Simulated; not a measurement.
**Two states of CoF₂**

```xyz
6
Lattice="4.7908 0.0000 0.0000 0.0000 4.7908 0.0000 0.0000 0.0000 3.1493" Properties=species:S:1:pos:R:3 pbc="T T T"
Co    0.0000    0.0000    0.0000
Co    2.3954    2.3954    1.5746
F     1.4564    1.4564    0.0000
F     3.3344    3.3344    0.0000
F     3.8518    0.9390    1.5746
F     0.9390    3.8518    1.5746
```

Method: PBE; PAW, plane waves to 420 eV, 5×5×7 Γ-centred mesh, fermi-dirac occupations (width 0.1 eV), atoms fixed.

State A: Co1 up, Co2 up (collinear spin). State B: Co1 up, Co2 down (collinear spin).

**Question.** Compare the two self-consistent states.

**Answer.** State B is lower by 8.7 meV an atom at zero smearing.

| state | free energy (meV/atom) | largest moment in a small sphere (μB) | net moment (μB/cell) | gap on mesh (eV) | pressure (GPa) | largest force (eV/Å) |
| --- | --- | --- | --- | --- | --- | --- |
| A | 8.6 | 2.58 | 6.00 | 0.36 | 0.3 | 0.09 |
| B | 0.0 | 2.53 | 0.00 | 0.52 | 0.1 | 0.09 |

Origin: a known structure type with other elements, at an estimated volume, so it need not be a known compound. Caveats: gaps of Fe, Co and Ni magnets come out low on these datasets; an odd or shifted mesh can miss the band edges, so this level's true gap may be smaller.

Time and hardware: of two timed runs behind this (inputs of 6 atoms), the shorter needed 68 s of wall time and the longer 84 s, on one thread (processor not recorded). The program was a development build.
